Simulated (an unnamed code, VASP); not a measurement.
## Cross-check of MgS (F-43m) between VASP and the unnamed code

One calculation is typed for both programs; each brings its own data sets. How far apart do they land? The cell is taken from a series of runs on this material, whose earlier steps may have relaxed, scaled, displaced or heated it; both programs get it as it stands.

Method: plane waves, with VASP 6.6.1 beside it; HSE06, in the unnamed code.

The structure was built from a prototype and need not be the compound's stable phase.

### Step 1. The starting structure

The structure is cubic, space group F-43m (No. 216). Conventional cell: a = 5.651 Å, b = 5.651 Å, c = 5.651 Å, α = 90.00°, β = 90.00°, γ = 90.00°. Nearest to Mg lie 4 S at 2.45 Å. S has 4 Mg at 2.45 Å nearest. Farther neighbours and most contacts between anions are not listed.

As a file:

```xyz
2
Lattice="0.0000 2.8256 2.8256 2.8256 0.0000 2.8256 2.8256 2.8256 0.0000" Properties=species:S:1:pos:R:3 pbc="T T T"
Mg    0.0000    0.0000    0.0000
S     1.4128    1.4128    1.4128
```

### Step 2. VASP: single point, HSE06

With cell and atoms fixed, the geometry can't cause a difference; cores, projectors, grids and the points listed under the comparison can.

Lines of VASP's logs that name or quote its potential files are left out.

The run reads the wave functions of an earlier VASP run, which isn't shown here.

Input file INCAR:

```
SYSTEM = MgS
PREC = Accurate
ENCUT = 400
EDIFF = 1E-06
NELM = 100
ISMEAR = -1
SIGMA = 0.01
LREAL = .FALSE.
ALGO = Normal
LHFCALC = .TRUE.
AEXX = 0.25
GGA = PE
HFSCREEN = 0.208
LASPH = .TRUE.
NBANDS = 10
PRECFOCK = Fast
LORBIT = 11
LWAVE = .FALSE.
LCHARG = .FALSE.
KPAR = 8
ISIF = 2
```

Input file POSCAR:

```
MgS
1.0
    0.0000000000      2.8256358836      2.8256358836
    2.8256358836      0.0000000000      2.8256358836
    2.8256358836      2.8256358836      0.0000000000
Mg S
1 1
Direct
    0.0000000000      0.0000000000      0.0000000000
    0.2500000000      0.2500000000      0.2500000000
```

Input file KPOINTS:

```
Automatic mesh
0
Gamma
6 6 6
0 0 0
```

The projector-augmented-wave data sets are Mg and S (PBE family, release 64).

The run is started by

```console
> mpirun -np 8 vasp_std
```

Numbers of over 12 decimals in the logs are rounded to 6 here.

Output:

```text
[banner, memory and clock lines left out]
running    8 mpi-ranks, on    1 nodes
 distrk:  each k-point on    1 cores,    8 groups
 distr:  one band on    1 cores,    1 groups

 POSCAR found type information on POSCAR MgS
 POSCAR found :  2 types and       2 ions
|                                                                             |
|           W    W    AA    RRRRR   N    N  II  N    N   GGGG   !!!           |
|           W    W   A  A   R    R  NN   N  II  NN   N  G    G  !!!           |
|           W    W  A    A  R    R  N N  N  II  N N  N  G       !!!           |
|           W WW W  AAAAAA  RRRRR   N  N N  II  N  N N  G  GGG   !            |
|           WW  WW  A    A  R   R   N   NN  II  N   NN  G    G                |
|           W    W  A    A  R    R  N    N  II  N    N   GGGG   !!!           |
|                                                                             |
|     For optimal performance we recommend to set                             |
|       NCORE = 2 up to number-of-cores-per-socket                            |
|     NCORE specifies how many cores store one orbital (NPAR=cpu/NCORE).      |
|     This setting can greatly improve the performance of VASP for DFT.       |
|     The default, NCORE=1 might be grossly inefficient on modern             |
|     multi-core architectures or massively parallel machines. Do your        |
|     Unfortunately you need to use the default for GW and RPA                |
|     calculations (for HF NCORE is supported but not extensively tested      |
|     yet).                                                                   |
|                                                                             |

 LDA part: xc-table for (Slater+PW92), standard interpolation
 found WAVECAR, reading the header
 POSCAR, INCAR and KPOINTS ok, starting setup
 FFT: planning ... GRIDC
 FFT: planning ... GRID_SOFT
 FFT: planning ... GRID
 reading WAVECAR
 the WAVECAR file was read successfully
 initial charge from wavefunction
 entering main loop
       N       E                     dE             d eps       ncg     rms          rms(c)
DAV:   1    -0.984385692255E+01   -0.98439E+01   -0.19983E-01   322   0.226E+00    0.966E-01
DAV:   2    -0.984517168117E+01   -0.13148E-02   -0.28439E-03   388   0.358E-01    0.714E-01
DAV:   3    -0.984501628637E+01    0.15539E-03   -0.95718E-05   386   0.720E-02    0.409E-01
DAV:   4    -0.984495949540E+01    0.56791E-04   -0.33475E-05   368   0.384E-02    0.227E-01
DAV:   5    -0.984494174939E+01    0.17746E-04   -0.11870E-05   358   0.239E-02    0.122E-01
DAV:   6    -0.984493655974E+01    0.51896E-05   -0.39232E-06   356   0.145E-02    0.640E-02
DAV:   7    -0.984493506386E+01    0.14959E-05   -0.14685E-06   336   0.906E-03    0.328E-02
DAV:   8    -0.984493474416E+01    0.31969E-06   -0.63203E-07   330   0.597E-03
   1 F= -.98449347E+01 E0= -.98449347E+01  d E =-.302226E-11
```

From OUTCAR (step 2):

```text
ion  position               nearest neighbor table
   1  0.000  0.000  0.000-   2 2.45   2 2.45   2 2.45   2 2.45
   2  0.250  0.250  0.250-   1 2.45   1 2.45   1 2.45   1 2.45

  LATTYP: Found a face centered cubic cell.
 ALAT       =     5.6512717672

 Subroutine GETGRP returns: Found 24 space group operations
 (whereof 24 operations were pure point group operations)

The static configuration has the point symmetry T_d .

 Found     16 irreducible k-points:

   k-points           NKPTS =     16   k-points in BZ     NKDIM =    216   number of bands    NBANDS=     10

   dimension x,y,z NGX =    28 NGY =   28 NGZ =   28
   dimension x,y,z NGXF=    56 NGYF=   56 NGZF=   56

   ENCUT  =  400.0 eV  29.40 Ry    5.42 a.u.   6.52  6.52  6.52*2*pi/ulx,y,z

   NELECT =       8.0000    total number of electrons

 k-points in reciprocal lattice and weights: Automatic mesh
   0.00000000  0.00000000  0.00000000       0.005
   0.16666667  0.00000000  0.00000000       0.037
   0.33333333  0.00000000  0.00000000       0.037
   0.50000000  0.00000000  0.00000000       0.019
   0.16666667  0.16666667  0.00000000       0.028
   0.33333333  0.16666667  0.00000000       0.111
   0.50000000  0.16666667  0.00000000       0.111
  -0.33333333  0.16666667  0.00000000       0.111
  -0.16666667  0.16666667  0.00000000       0.056
[...]
-0.33333333  0.33333333  0.16666667       0.111
  -0.33333333  0.50000000  0.16666667       0.056

  exchange ACFDT corr.  =         0.00000000  see jH, gK, PRB 81, 115126

 average (electrostatic) potential at core
       1 -34.2772       2 -84.5008

 E-fermi :   0.5798

 k-point     1 :       0.0000    0.0000    0.0000
  band No.  band energies     occupation
      1     -12.0781      2.00000
      2       0.3653      2.00000
      3       0.3653      2.00000
      4       0.3653      2.00000
      5       4.9056      0.00000
      6       9.5647      0.00000
      7       9.5647      0.00000
      8       9.5647      0.00000
      9      12.5765      0.00000
    ...

 k-point     2 :       0.1667    0.0000    0.0000
  band No.  band energies     occupation
      1     -11.9097      2.00000
      2      -0.7581      2.00000
      3       0.2671      2.00000
      4       0.2671      2.00000
      5       5.9325      0.00000
      6       9.3038      0.00000
      7       9.8331      0.00000
      8       9.8331      0.00000
      9      11.9330      0.00000
    ...

 k-point     3 :       0.3333    0.0000    0.0000
  band No.  band energies     occupation
      1     -11.5329      2.00000
      2      -2.3651      2.00000
      3       0.0871      2.00000
      4       0.0871      2.00000
      5       6.6448      0.00000
      6       9.5151      0.00000
      7       9.5151      0.00000
      8       9.8142      0.00000
      9      12.9661      0.00000
    ...

  Total        0.0590510      0.0590510      0.0590510     -0.0000000      0.0000000      0.0000000
  in kB        2.0968116      2.0968116      2.0968116     -0.0000000      0.0000000      0.0000000
  external PRESSURE =       2.0968116 kB  Pullay stress =       0.0000000 kB

  energy-cutoff  :      400.00
  volume of cell :       45.12
      direct lattice vectors                 reciprocal lattice vectors
     0.000000000  2.825635884  2.825635884    -0.176951320  0.176951320  0.176951320
     2.825635884  0.000000000  2.825635884     0.176951320 -0.176951320  0.176951320
     2.825635884  2.825635884  0.000000000     0.176951320  0.176951320 -0.176951320

 POSITION                                       TOTAL-FORCE (eV/Angst)
 -----------------------------------------------------------------------------------
      0.00000      0.00000      0.00000         0.000000      0.000000      0.000000
      1.41282      1.41282      1.41282        -0.000000     -0.000000     -0.000000
 -----------------------------------------------------------------------------------
    total drift:                                0.000000      0.000001      0.000000

  FREE ENERGIE OF THE ION-ELECTRON SYSTEM (eV)
  ---------------------------------------------------
  free  energy   TOTEN  =        -9.8449347442 eV

  energy  without entropy=       -9.8449347442  energy(sigma->0) =       -9.84493474

 total charge
# of ion       s       p       d       tot
------------------------------------------
    1        0.162   0.148   0.039   0.349
    2        1.303   2.524   0.000   3.827
--------------------------------------------------
tot          1.465   2.672   0.039   4.176

[... 3 further parts left out ...]
```

The run ends at a pressure of 0.21 GPa.

### Step 3. The unnamed code: single point, HSE06

The unnamed code runs on its PAW soft_1 files.

The same cell, functional, mesh and smearing now go to the unnamed code.

Input file input.yaml:

```yaml
crystal:
  lattice:
    - [0.0, 2.8256358836, 2.8256358836]
    - [2.8256358836, 0.0, 2.8256358836]
    - [2.8256358836, 2.8256358836, 0.0]
  atoms:
    - { symbol: Mg, position: [0.0, 0.0, 0.0] }
    - { symbol: S, position: [0.25, 0.25, 0.25] }
basis:
  ecutwfc: 420
  xc_grid: 2
hamiltonian:
  xc: hse06
  pseudopotentials: { kind: paw, paw: { folder: soft_1 } }
kpoints:
  mp_grid: { grid: [6, 6, 6] }
scf:
  occupations: { method: fermi_dirac, width: 0.01 }
  max_iter: 150
output:
  forces: true
  stress: true
checkpoint:
  write: "../hse06.run"
  compress: false
  write_wavefunctions: false
  write_every: 100000
```

The run is started by

```console
> dft run input.yaml --threads 4 --pin off --max-ram 15073MiB --backend cpu --events-out ev --progress --plain --runs-dir out
```

Output:

```text
Warning: output.stress: scf.convergence.dr2_threshold = 1e-7 eV (the SCF's general default) is looser than the 2e-10 eV advised for a printed stress (1e-10 eV for each atom of the cell: 2). What an SCF threshold leaves in a stress goes as its square root, and in the free energy as the threshold itself, and one threshold admits the most on a small cell: [figures from the program's tests cut] Set scf.convergence.dr2_threshold to 2e-10 eV or tighter. The threshold is an SCF's pass mark: one that does not reach it within its budget of iterations ends unconverged, or closes short of it on a stop that the run arms, and scf.convergence.dr2_threshold's page says what that costs each kind of run
Warning: output.stress: scf.exx.energy_threshold = 1e-6 eV is looser than the 2e-8 eV advised for a stress under a hybrid functional (1e-8 eV for each atom of the cell: 2). Every SCF of the exchange loop can meet its threshold on dr2 while the loop round them stops early: no threshold on dr2 bounds what that leaves in the stress. Set scf.exx.energy_threshold to 2e-8 eV or tighter. The threshold is the loop's pass mark: a loop that does not reach it within its budget of cycles ends unconverged, and scf.exx.energy_threshold's page has the law
Engine: dft, aarch64-unknown-linux-gnu
Pseudopotentials: kind: paw
Pseudopotential: Mg, paw, valence charge 10, recommended cutoff 420 eV (normal), soft_1/Mg.paw
Pseudopotential: S, paw, valence charge 6, recommended cutoff 420 eV (normal), soft_1/S.paw
Functional definition: HSE06
  parameter a = 0.25
  parameter omega = 0.11/bohr
  exchange = pbe_x - a*pbe_x_sr(omega) + a*exact_x_sr(omega)
  correlation = pbe_c
Crystal: 2 atoms, lattice volume = 45.121 Å³
Basis set: ecut = 420 eV, 893 PW (Γ), exchange–correlation on 54×54×54 points (8 copies of the dense FFT grid, shifted against one another)
Bands: 12, of which v1, the nominal top of the filled ones, is band 8 counted from 1 (7 counted from 0)
Symmetry: 24 space group operations
Space group: F-43m (ITA 216), of the structure as read, at distance tolerance 3.6e-5 Å
k-points: 16 of 216 (time reversal used)
Non-local potential: Mg, projectors of the file, l = 0: 3, l = 1: 2, l = 2: 1
Non-local potential: S, projectors of the file, l = 0: 2, l = 1: 2, l = 2: 1
PAW form: soft (Blöchl's): semilocal exchange-correlation on the pseudo side does not see the compensation charge
PAW frozen core: Mg, regenerated for the run's functional, and the local potential with it (the file was generated under x = pbe(κ = 0.804, μ = 0.219515), c = pbe(β = 0.066725))
PAW frozen core: S, regenerated for the run's functional, and the local potential with it (the file was generated under x = pbe(κ = 0.804, μ = 0.219515), c = pbe(β = 0.066725))
PAW one-centre angular grid: Mg, 110 points (default); XC on 96 Gauss nodes
PAW one-centre angular grid: S, 110 points (default); XC on 64 Gauss nodes
Initial density: superposition of atomic densities (chi_scale 0.1, normalization cell, long waves kept (reshape's long-wave potential 0.00 eV rms))
Initial wavefunctions: pseudopotential atomic-orbital guess
Functional: x = pbe(κ = 0.804, μ = 0.219515), c = pbe(β = 0.066725), warm-up for x = pbe(κ = 0.804, μ = 0.219515) + 0.25 (exact − pbe) at short range (hse, ω = 0.207870 Å⁻¹), c = pbe(β = 0.066725); HSE06 as pw.x's `hse` composes it (authors' and Libxc's form: `xc: wpbeh`)
SCF iter   1: F=—  HF=-2828.785598 eV  |F-HF|=—  |Δ(HF+E_count)|=         —  Δρ=3.68e-2  dr2=6.09e-1  ethr=1.00e-1  ⟨swp⟩=6.3  Hψ=665  notcnv=0
preconditioner: auto → none  [insulator: Δε(μ)=3.598 eV  Ē_g=11.381 eV  σ=0.010 eV  W_gap=1.00  n_scr=14 (ndim 8)  ℏωp=15.6 eV  f_vac=0.000  D(μ)=0.00/eV (n_scr^D=0)]
SCF iter   2: F=—  HF=-2828.691440 eV  |F-HF|=—  |Δ(HF+E_count)|=   9.42e-2  Δρ=1.55e-2  dr2=7.60e-2  ethr=3.81e-3  ⟨swp⟩=3.2  Hψ=492  notcnv=0  defer=3
SCF iter   3: F=—  HF=-2828.708441 eV  |F-HF|=—  |Δ(HF+E_count)|=   1.70e-2  Δρ=4.39e-3  dr2=9.47e-3  ethr=4.75e-4  ⟨swp⟩=3.6  Hψ=465  notcnv=0  defer=3
iter 4 solved again at ethr=1.14e-6 eV; its pass at ethr=5.92e-5 eV (dr2=1.83e-4 eV) is discarded
SCF iter   4: F=-2828.712162 eV  HF=-2828.711996 eV  |F-HF|=1.66e-4  |Δ(HF+E_count)|=   3.56e-3  Δρ=6.86e-4  dr2=1.80e-4  ethr=1.14e-6  ⟨swp⟩=3.8  Hψ=961  notcnv=0  defer=4
SCF 1 stopped early in 4 iterations: F = -2828.712162 eV  dr2 = 1.80e-4
  greatest PAW one-centre occupation: 1.000 electrons in one spin orbital (limit 2), on the Mg atom at site 0 (counted from 0), in its partial waves of l = 0
Initial density: handed on by an earlier stage of this run
Initial wavefunctions: those handed on with the density
Functional: x = pbe(κ = 0.804, μ = 0.219515) + 0.25 (exact − pbe) at short range (hse, ω = 0.207870 Å⁻¹), c = pbe(β = 0.066725); HSE06 as pw.x's `hse` composes it (authors' and Libxc's form: `xc: wpbeh`)
Exchange kernel: α = 0.2500, screened, ω = 0.2079 Å⁻¹, Wigner–Seitz truncation, v(0) = 1046.6295 eV·Å³, q-mesh 6×6×6, nearest image of the exchange supercell L = 23.98 Å, pair-density grid 15×15×15, without the augmentation charges, whose exchange is taken in its separable form by FFT convolution over the k-point mesh (sized by the pseudopotential files, 24×24×24 at the most), smooth part of the exact exchange by density-matrix convolution
Frozen-core exchange: fock
SCF iter   1: F=—  HF=-2829.723133 eV  |F-HF|=—  |Δ(HF+E_count)|=         —  Δρ=4.12e-3  dr2=4.43e-3  ethr=1.13e-5  ⟨swp⟩=6.2  Hψ=857  notcnv=0
preconditioner: auto → none  [insulator: Δε(μ)=4.511 eV  Ē_g=12.736 eV  σ=0.010 eV  W_gap=1.00  n_scr=14 (ndim 8)  ℏωp=15.6 eV  f_vac=0.017  D(μ)=0.00/eV (n_scr^D=0)]
SCF iter   2: F=—  HF=-2829.721412 eV  |F-HF|=—  |Δ(HF+E_count)|=   1.72e-3  Δρ=9.48e-4  dr2=5.83e-4  ethr=1.13e-5  ⟨swp⟩=3.0  Hψ=449  notcnv=0
SCF iter   3: F=—  HF=-2829.723309 eV  |F-HF|=—  |Δ(HF+E_count)|=   1.90e-3  Δρ=3.86e-4  dr2=5.21e-5  ethr=2.29e-6  ⟨swp⟩=3.5  Hψ=532  notcnv=0  defer=2
SCF iter   4: F=—  HF=-2829.723298 eV  |F-HF|=—  |Δ(HF+E_count)|=   1.09e-5  Δρ=4.24e-5  dr2=2.48e-6  ethr=2.73e-7  ⟨swp⟩=3.0  Hψ=371  notcnv=0
SCF iter   5: F=-2829.723316 eV  HF=-2829.723316 eV  |F-HF|=6.55e-7  |Δ(HF+E_count)|=   1.83e-5  Δρ=3.99e-5  dr2=5.50e-7  ethr=3.00e-9  ⟨swp⟩=4.0  Hψ=569  notcnv=0
SCF 2 stopped early in 5 iterations: F = -2829.723316 eV  dr2 = 5.50e-7
hybrid outer 1: dexx = +2.259e-3 eV, tail = 2.47e-5 eV
Exchange kernel: α = 0.2500, screened, ω = 0.2079 Å⁻¹, Wigner–Seitz truncation, v(0) = 1046.6295 eV·Å³, q-mesh 6×6×6, nearest image of the exchange supercell L = 23.98 Å, pair-density grid 15×15×15, without the augmentation charges, whose exchange is taken in its separable form by FFT convolution over the k-point mesh (sized by the pseudopotential files, 24×24×24 at the most), smooth part of the exact exchange by density-matrix convolution
Frozen-core exchange: fock
SCF iter   1: F=—  HF=-2829.723245 eV  |F-HF|=—  |Δ(HF+E_count)|=         —  Δρ=2.85e-5  dr2=2.17e-7  ethr=7.73e-7  ⟨swp⟩=2.9  Hψ=399  notcnv=0
preconditioner: auto → none  [insulator: Δε(μ)=4.559 eV  Ē_g=12.747 eV  σ=0.010 eV  W_gap=1.00  n_scr=14 (ndim 8)  ℏωp=15.6 eV  f_vac=0.025  D(μ)=0.00/eV (n_scr^D=0)]
SCF iter   2: F=-2829.723245 eV  HF=-2829.723245 eV  |F-HF|=9.04e-9  |Δ(HF+E_count)|=   2.67e-8  Δρ=7.71e-6  dr2=8.20e-9  ethr=1.25e-9  ⟨swp⟩=3.9  Hψ=482  notcnv=0  defer=1
SCF 3 converged in 2 iterations: F = -2829.723245 eV  dr2 = 8.20e-9
  Residual-converged pass: ⟨swp⟩=3.9  Hψ=450  notcnv=0  max |occ|·‖R‖ = 2.3e-6 eV (tolerance 2.4e-6 eV)  dr2=8.18e-9  dr2_onsite=2.99e-9  max |Δocc| = 0.0e0
hybrid outer 2: dexx = +7.402e-8 eV, tail = 3.26e-8 eV, Δε = 8.64e-4 eV (about 6.93e-5 eV left of the loop's levels)
hybrid SCF converged: 2 outer / 7 inner (+4 warm-up), last move |dexx| = 7.40e-8 eV, tail = 3.26e-8 eV
Stability not checked: this state was not tested for a lower state beside it, because the functional holds exact exchange (a hybrid, or Hartree-Fock), whose exchange loop this test does not read (fock_operator; see scf.lower_state_search)
Free energy (F): -2829.723245 eV
Frozen-core exchange: fock
Harris-Foulkes:  -2829.723245 eV  (|F-HF|=9.04e-9)
Internal energy: -2829.723245 eV  (E = F + TS)
E sigma→0 (E₀):  -2829.723245 eV
Fermi energy:    4.710471 eV
--- Per-component energies (eV) ---
  E_band       = -411.187594
  E_kinetic    = 177.337310
  E_local      = -1979.897309  (includes V_loc(G=0)·N_el)
  E_nonlocal   = 228.153934
  E_hartree    = 688.469487
  E_xc         = -94.289202
  E_vxc        = -95.460556  (∫ρ·V_xc dr)
  E_exx        = -62.955357  (= α·E_x^exact, valence–valence)
  E_paw        = -869.409162  (= ΣΔE_a)
  E_vpaw       = 7.649457  (= ΣTr[D̂ρ^β])
  E_aug_tail   = -0.000149  (compensation charges beyond the density's cutoff)
  E_ewald      = -917.004569
  E_core_change = -0.128229  (= ΣΔE_core)
  E_smearing   = -0.000000  (= −TS)
  E_closure    = 0.000001  (closes the sum)
  Σ components = -2829.723245   (vs F -2829.723245, Δ=0.00e0)
--- Forces (eV/Å), atoms counted from 1 ---
  atom   1  Mg     0.00000000    -0.00000000    -0.00000000
  atom   2  S     -0.00000000     0.00000000    -0.00000000
  max |Σ_I F_I| component: 1.48e-16 eV/Å
--- Stress (GPa, compression-positive) ---
        0.369228       0.000000      -0.000000
       -0.000000       0.369228       0.000000
       -0.000000       0.000000       0.369228
  P = ⅓ Tr σ = 0.3692 GPa (3.692 kbar)
--- Band table (eV; the first three rows and the last of 16) ---
  k-point 0: bands = ["-76.1313", "-41.0260", "-41.0260", "-41.0260", "-10.0121", "2.4256", "2.4256", "2.4256", "6.9844"]
  k-point 1: bands = ["-76.1312", "-41.0268", "-41.0262", "-41.0262", "-9.8424", "1.3061", "2.3280", "2.3280", "8.0097"]
  k-point 2: bands = ["-76.1312", "-41.0286", "-41.0265", "-41.0265", "-9.4631", "-0.2971", "2.1491", "2.1491", "8.7287"]
  k-point 15: bands = ["-76.1311", "-41.0289", "-41.0279", "-41.0275", "-8.9923", "-0.2948", "0.7338", "1.0714", "8.4325"]
  guard bands above this table: 3 of the run's 12 bands. The solve was not asked for them (output.publish_guard_bands: true or output.eigenvalues: true publishes all)
```

Wall time 4.7 s (4 threads of Arm Neoverse V2, shared host); peak memory 0.89 GiB.

The run ends at a pressure of 0.37 GPa.

### Step 4. Differences

Known differences besides the potentials themselves: exact exchange at q = 0 is treated differently, which shows on coarse meshes; VASP keeps PBE cores, the unnamed code makes them for the functional; the data sets hold 16 valence electrons in the unnamed code (on its PAW soft_1 files) and 8 in VASP; the cutoff is 420 eV in the unnamed code and 400 eV in VASP; VASP takes a coarser grid for exact exchange (PRECFOCK = Fast). Total energies have different zeros and are not compared.

Compared:

```csv
quantity,unnamed code,VASP,difference
pressure (GPa),0.37,0.21,+0.16
gap on the k mesh (eV),4.559,4.540,+0.018
```

A gap on the mesh is an upper bound, since the band edges may lie between its points.

### Step 5. Summary of results

```json
{
 "difference in gap on the k mesh (single point, HSE06)": "0.018 eV"
}
```

The difference in gap on the k mesh is 0.018 eV (single point, HSE06), within the 0.08 eV picked in this series as the mark of a large difference. The data sets hold unlike numbers of valence electrons (16 in the unnamed code and 8 in VASP), so part of the differences may come from the potentials. How closely two codes agree says nothing of how well the functional describes the real material.

[Lines on the potential files, build, host, timing and source positions are cut from VASP's logs without a mark.]

[Logs are printed without paths, hosts, clocks, repeated set-up lines and the standing remarks that a program may print on its own settings, such as how far it seeks lower states.]

[Hosts, paths, dates, database ids (printed as entryN), source tags and the programs' standing remarks are cut or masked in the printed files.]

[VASP runs that did not converge can be left out without a line of their own.]
